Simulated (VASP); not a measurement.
# P₂: constrained RPA: interaction by choice of target states

P₂, molecule in box, 2 atoms in the cell. PBE, constrained RPA for the effective Coulomb interaction; PAW potentials P_GW (PBE set).

Empty bands asked for: 150; Cutoff of the response function (eV): 100.

## Input

INCAR.step1:
```
  ENCUT = 350
  PREC = Accurate
  ISMEAR = -1
  SIGMA = 0.02
  LASPH = T
  EDIFF = 1E-7
  GGA = PE
  ALGO = Normal
  NELM = 150
  LWAVE = T
  LCHARG = F
```

INCAR.step2, as INCAR.step1 but for:
```
- ALGO = Normal
- NELM = 150
+ ALGO = Exact
+ NELM = 1
+ NBANDS = 155
+ LOPTICS = T
```

INCAR.step3:
```
  ENCUT = 350
  PREC = Accurate
  ISMEAR = -1
  SIGMA = 0.02
  LASPH = T
  GGA = PE
  ALGO = CRPA
  NBANDS = 156
  ENCUTGW = 100
  PRECFOCK = Fast
  LOCALIZED_BASIS = BLOCH
  LWAVE = F
  LCHARG = F
  NCRPA_BANDS = 4 5
  NTARGET_STATES = 4 5
```

INCAR.step4, as INCAR.step3 but for:
```
- NCRPA_BANDS = 4 5
- NTARGET_STATES = 4 5
+ NCRPA_BANDS = 4 5 6 7
+ NTARGET_STATES = 4 5 6 7
```

INCAR.step6 changes the same tags again: NCRPA_BANDS = 3 4 5 6 7 8; NTARGET_STATES = 3 4 5 6 7 8.

INCAR.step7, as INCAR.step6 but for:
```
- NCRPA_BANDS = 3 4 5 6 7 8
- NTARGET_STATES = 3 4 5 6 7 8
+ NTARGET_STATES = 4 5 6 7
```

KPOINTS:
```
k-points
0
Gamma
  1 1 1
```

POSCAR:
```
P
1.0
    5.5000000000      0.0000000000      0.0000000000
    0.0000000000      5.5000000000      0.0000000000
    0.0000000000      0.0000000000      7.3900000000
P
2
Direct
    0.5000000000      0.5000000000      0.3718944500
    0.5000000000      0.5000000000      0.6281055500
```

Commands (each step's output is kept before the next begins):
```
cat potpaw_PBE.64/P_GW/POTCAR > POTCAR
cp INCAR.step1 INCAR
mpirun -np 4 vasp_std > vasp.out
cp INCAR.step2 INCAR
mpirun -np 4 vasp_std > vasp.out
cp INCAR.step3 INCAR
mpirun -np 4 vasp_std > vasp.out
rm WFULL*.tmp
cp INCAR.step4 INCAR
mpirun -np 4 vasp_std > vasp.out
rm WFULL*.tmp
mpirun -np 4 vasp_std > vasp.out
rm WFULL*.tmp
cp INCAR.step6 INCAR
mpirun -np 4 vasp_std > vasp.out
rm WFULL*.tmp
cp INCAR.step7 INCAR
mpirun -np 4 vasp_std > vasp.out
```

## Result

- Smallest screened Coulomb mean in the table (eV): 6.18
- Largest (eV): 6.43

Interaction by choice of target states:

| Target states | Number of target states | Screened Coulomb mean (eV) | Screened exchange between states (eV) | Bare exchange between states (eV) |
|---|---|---|---|---|
| HOMO | 2 | 6.43 | 0.34 | 0.45 |
| HOMO and LUMO | 4 | 6.32 | 0.72 | 1.10 |
| HOMO-1 to LUMO+1 | 4 | 6.32 | 0.72 | 1.10 |
| full screening, integrals of HOMO and LUMO | 4 | 6.18 | 0.39 | 1.10 |

Limits: levels of equal energy are kept together, so some of these choices give the same set; the molecule sits in a small periodic box, whose images bear on all the integrals, and no larger one was tried; the means run over equal and unlike pairs of target states, whose integrals can move in opposite directions.

VASP 6.6.1 took 65 s on 4 cores (Intel Xeon Platinum 8259CL @ 2.50GHz (Skylake/Cascade Lake)), a shared host.
